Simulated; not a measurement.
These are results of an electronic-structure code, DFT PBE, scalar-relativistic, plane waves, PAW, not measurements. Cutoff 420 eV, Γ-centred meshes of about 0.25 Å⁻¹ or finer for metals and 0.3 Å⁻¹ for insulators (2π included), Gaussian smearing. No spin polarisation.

Structures of Be2S5, relaxed with PBE:

A.

```cif
data_structure
_symmetry_space_group_name_H-M 'C2'
_symmetry_Int_Tables_number 5
_cell_length_a 5.3252
_cell_length_b 4.8317
_cell_length_c 9.4698
_cell_angle_alpha 90.000
_cell_angle_beta 95.080
_cell_angle_gamma 90.000
_cell_volume 242.70
loop_
_atom_site_label
_atom_site_type_symbol
_atom_site_symmetry_multiplicity
_atom_site_Wyckoff_symbol
_atom_site_fract_x
_atom_site_fract_y
_atom_site_fract_z
_atom_site_occupancy
Be1 Be 4 c 0.76003 0.24494 0.12611 1
S1 S 4 c 0.92513 0.44722 0.75559 1
S2 S 4 c 0.87781 0.73034 0.57175 1
S3 S 2 a 0.00000 0.00499 0.00000 1
```

B.

```cif
data_structure
_symmetry_space_group_name_H-M 'P3m1'
_symmetry_Int_Tables_number 156
_cell_length_a 6.9338
_cell_length_b 6.9338
_cell_length_c 9.6462
_cell_angle_alpha 90.000
_cell_angle_beta 90.000
_cell_angle_gamma 120.000
_cell_volume 401.63
loop_
_atom_site_label
_atom_site_type_symbol
_atom_site_symmetry_multiplicity
_atom_site_Wyckoff_symbol
_atom_site_fract_x
_atom_site_fract_y
_atom_site_fract_z
_atom_site_occupancy
Be1 Be 1 a 0.00000 0.00000 0.99724 1
Be2 Be 3 d 0.49991 0.50009 0.99317 1
S1 S 3 d 0.16659 0.83341 0.00052 1
S2 S 1 c 0.66667 0.33333 0.98084 1
S3 S 3 d 0.48940 0.51060 0.58298 1
S4 S 3 d 0.17727 0.35454 0.49063 1
```

With PBE the energies per atom relative to A are: B −101 meV.

Question: Does r2SCAN, as single points on these cells at 500 eV, keep the order?

Answer: The order stays B < A.

| cell | group | coarse PBE screen (meV/atom, to 10) | PBE, fine mesh (meV/atom) | r2SCAN at the PBE cell (meV/atom) | r2SCAN pressure (GPa) | gap PBE (eV) | gap r2SCAN (eV) |
| --- | --- | --- | --- | --- | --- | --- | --- |
| A | C2 | 0 | 0 | 0 | -1.0 | 0.99 | 1.23 |
| B | P3m1 | -90 | -101 | -77 | -0.7 | 2.21 | 2.51 |

Energies count from A, gaps are read on the mesh, and pressure is positive in compression.

No dispersion correction is applied, so the spacing and binding between layers, chains or molecules are poorly described (P3m1), and this can change margins and order among such cells. Kohn–Sham gaps at this level usually fall short of measured ones. With atoms moved at random, B (by 11 meV/atom) fell into a lower structure. A had no clear such test and can be a saddle point.

Wall-clock times, where recorded: r2SCAN single point (2 runs, 7 to 14 atoms), 15 to 25 s each on one thread; PBE cell relaxation (2 runs, 7 to 14 atoms), 22 to 31 s each on one thread; PBE phonon run, 5.7 min on 3 threads. They ran on AMD EPYC 9R45 (Zen 5). Launch command of the longest: `dft run input.yaml --threads 3 --pin off --max-ram 7680MiB --backend cpu --events-out ev --progress --plain --runs-dir out`. Each time covers all that its run computed. The hosts were shared, and the program was a development build.
